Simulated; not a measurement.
# ThAs (zincblende): response to moved atoms and strain

How does ThAs (zincblende) push back when it is distorted? Each run changes the relaxed cell in one way. This structure was made by substitution into a known type, so it needn't be the compound's stable form.

Method: DFT LDA, scalar-relativistic, plane waves, PAW.

1 further run of the same task is left out (set aside as unsound or not needed).

## Step 1: The starting structure

It takes space group F-43m (No. 216, cubic). Conventional cell: a = 6.510 Å, b = 6.510 Å, c = 6.510 Å, α = 90.00°, β = 90.00°, γ = 90.00°. Th (site symmetry -43m) has 4 As at 2.82 Å as nearest neighbours. As (site symmetry -43m) has 4 Th at 2.82 Å as nearest neighbours.

As a file:

```
CELL_PARAMETERS angstrom
0.00000 3.25516 3.25516
3.25516 0.00000 3.25516
3.25516 3.25516 0.00000
ATOMIC_POSITIONS crystal
Th 0.00000 0.00000 0.00000
As 0.25000 0.25000 0.25000
```

This cell comes from an earlier session at LDA: 34.492 Å³/atom at 0.00 GPa, on a 8×8×8 mesh.

The changes: atom 2 (As) moved 0.12 Å along x; strain e5 = +0.02, atoms carried along.

## Step 2: Atom 2 (As) moved 0.12 Å along x

The input, input.yaml:

```yaml
crystal:
  lattice:
    - [0.0, 3.2551574228, 3.2551574228]
    - [3.2551574228, 0.0, 3.2551574228]
    - [3.2551574228, 3.2551574228, 0.0]
  atoms:
    - { symbol: Th, position: [0.0, 0.0, 0.0] }
    - { symbol: As, position: [0.2315677117, 0.2684322883, 0.2684322883] }
basis:
  ecutwfc: 420
  ecutrho_ratio: 4
kpoints:
  mp_grid: { grid: [8, 8, 8] }
hamiltonian:
  xc: lda
scf:
  occupations: { method: gaussian, width: 0.05 }
output:
  forces: true
  stress: true
  eigenvalues: true
  write_density: true
  write_potential: true
  elf: true
  volumetric_format: npy
```

Command:

```sh
$ dft run input.yaml --threads 4 --pin off --max-ram 4096MiB --backend cpu --events-out ev --progress --plain --runs-dir out
```

The runs that follow: Strain e5 = +0.02, atoms carried along.

Before running it: what results should come out? Wanted: for each run, change; change of free energy; largest force; largest change of stress.

As calculated:

| change | change of free energy (meV/atom) | largest force (eV/Å) | largest change of stress (GPa) |
| --- | --- | --- | --- |
| atom 2 (As) moved 0.12 Å along x | 26.50 | 0.893 | 3.44 |
| strain e5 = +0.02, atoms carried along | 2.16 | 0.242 | 1.00 |

Moving atom 2 by 0.12 Å meets a restoring force of 0.893 eV/Å along the move, a force constant of about 7.4 eV/Å². The strain e5 = +0.02 changes that stress component by -1.00 GPa (compression positive), a ratio of 50 GPa; that is a secant over a finite strain with the atoms carried along, not the elastic constant. No change lowers the energy by more than 0.5 meV/atom; other distortions weren't tried. Spin–orbit coupling is left out, though the cell holds Th; in elements this heavy it can shift levels and gaps by tenths of an eV.

Time and hardware: 3 timed runs behind this (LDA single point; inputs of 2 atoms) took 5 to 10 s of wall time each, on 4 threads of Arm Neoverse N1. The hosts were shared, so the times are rough. The program was a development build.
